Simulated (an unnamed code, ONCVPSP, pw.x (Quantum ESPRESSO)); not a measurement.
## From atom to crystal: ONCV potential for O

ONCVPSP 4.0.1.1 (patched build) input, shortened (lines: element, Z, core and valence counts, functional; n l f; lmax; l rc ep ncon nbas qcut; lloc lpopt rc5 dvloc0; l nproj debl; icmod fcfact rcfact), PBE, scalar-relativistic:

```
  O 8.00    1    2        4      upf
    1    0    2.00
    2    0    2.00
    2    1    3.50
    2
    0    0.75    0.00    4    7   10.40
    1    1.80    0.00    3    6    8.50
    2    1.85    0.03    4    8    5.70
    4    5    0.50    4.00
    0    2    2.40
    1    2    2.00
    2    2    1.60
    3    5.75    1.65
```

Crystal test: fcc O in pw.x 7.5, no spin, 18³ k-points, Fermi–Dirac smearing 0.01 Ry, cutoffs 130/520 Ry. The reference is all-electron LAPW (unnamed code) with the same functional, mesh and smearing; V0 and B0 come from Birch–Murnaghan fits to the pressures at five volumes. Errors are pseudo minus all-electron; Δ is the rms difference of the E(V) curves that follow from these fits, minima aligned, over ±6 % about the mean V0. Mesh and smearing are coarse, so the numbers serve the comparison and aren't converged zero-temperature values; the lattice is a test structure that the element need not adopt. Spin polarisation is left out.

All-electron: a0 = 3.181 Å (V0 = 8.05 Å³/atom), B0 = 135.7 GPa.

Task: How far does the potential miss the all-electron equation of state?

Result: mean pressure error (GPa): -0.54; a0 (Å): 3.177; a0 error (%): -0.13; B0 error (%): +0.2; Δ (meV/atom): 0.9.

```
V (Å³/atom)  P all-electron (GPa)  P pseudo (GPa)
      7.639                  8.07            7.41
      7.840                  3.82            3.23
      8.041                  0.14           -0.38
      8.242                 -3.03           -3.50
      8.443                 -5.77           -6.20
```

Task: At the middle volume, how do free energy and pressure move when the wave cutoff is lowered (ecutrho kept at four times it)?

Result:

| cutoff (Ry) | shift of F (meV/atom) | shift of P (GPa) |
| --- | --- | --- |
| 58 | +617.8 | -35.07 |
| 78 | +121.4 | -11.28 |
| 104 | +7.0 | -1.34 |

Input at the middle volume:

```
&control
  calculation='scf', prefix='x', pseudo_dir='./', outdir='./tmp', tstress=.true., disk_io='low'
/
&system
  ibrav=0, nat=1, ntyp=1, ecutwfc=130, ecutrho=520, nbnd=10,
  occupations='smearing', smearing='fd', degauss=0.01
/
&electrons
  conv_thr=1e-09, mixing_beta=0.4, electron_maxstep=70
/
ATOMIC_SPECIES
O 1.0 O.UPF
CELL_PARAMETERS angstrom
  0.00000000 1.59010824 1.59010824
  1.59010824 0.00000000 1.59010824
  1.59010824 1.59010824 0.00000000
ATOMIC_POSITIONS crystal
O 0.0000 0.0000 0.0000
K_POINTS automatic
18 18 18 0 0 0
```

```bash
pw.x < O.scf.in > O.scf.out
```

Lines of the output:

```
Message from routine setup:
     using ibrav=0 with symmetry is DISCOURAGED, use correct ibrav instead
     lattice parameter (alat)  =       4.2495  a.u.
     unit-cell volume          =      54.2634 (a.u.)^3
     number of electrons       =         6.00
     number of Kohn-Sham states=           10
     kinetic-energy cutoff     =     130.0000  Ry
     charge density cutoff     =     520.0000  Ry
     scf convergence threshold =      1.0E-09
     Exchange-correlation= PBE
     number of k points=   195  Fermi-Dirac smearing, width (Ry)=  0.0100
     iteration #  1     ecut=   130.00 Ry     beta= 0.40
     total energy              =     -33.18963303 Ry
     estimated scf accuracy    <       0.06970236 Ry
     iteration #  2     ecut=   130.00 Ry     beta= 0.40
     total energy              =     -33.18938147 Ry
     estimated scf accuracy    <       0.00884746 Ry
     iteration #  3     ecut=   130.00 Ry     beta= 0.40
     total energy              =     -33.19099901 Ry
     estimated scf accuracy    <       0.00002076 Ry
     iteration #  4     ecut=   130.00 Ry     beta= 0.40
     total energy              =     -33.19102185 Ry
     estimated scf accuracy    <       0.00003938 Ry
     iteration #  5     ecut=   130.00 Ry     beta= 0.40
     total energy              =     -33.19103073 Ry
     estimated scf accuracy    <       0.00000371 Ry
     iteration #  6     ecut=   130.00 Ry     beta= 0.40
     total energy              =     -33.19103171 Ry
     estimated scf accuracy    <       0.00000037 Ry
     iteration #  7     ecut=   130.00 Ry     beta= 0.40
     total energy              =     -33.19103188 Ry
     estimated scf accuracy    <       0.00000007 Ry
     iteration #  8     ecut=   130.00 Ry     beta= 0.40
     total energy              =     -33.19103189 Ry
     estimated scf accuracy    <          1.0E-09 Ry
     iteration #  9     ecut=   130.00 Ry     beta= 0.40
     total energy              =     -33.19103190 Ry
     estimated scf accuracy    <          1.0E-09 Ry
     iteration # 10     ecut=   130.00 Ry     beta= 0.40
     the Fermi energy is     4.8588 ev
!    total energy              =     -33.19103190 Ry
     estimated scf accuracy    <          2.6E-12 Ry
     smearing contrib. (-TS)   =      -0.00560869 Ry
     The total energy is F=E-TS. E is the sum of the following terms:
     one-electron contribution =      -1.58360730 Ry
     hartree contribution      =       4.63247093 Ry
     xc contribution           =      -8.76969017 Ry
     ewald contribution        =     -27.46459665 Ry
     convergence has been achieved in  10 iterations
          total   stress  (Ry/bohr**3)                   (kbar)     P=       -3.84
```

The run at the middle volume (195 k-points, 10 iterations) took about 48 s on one core of a shared host (Neoverse-N1, 64 threads, 124 GiB, load 57).
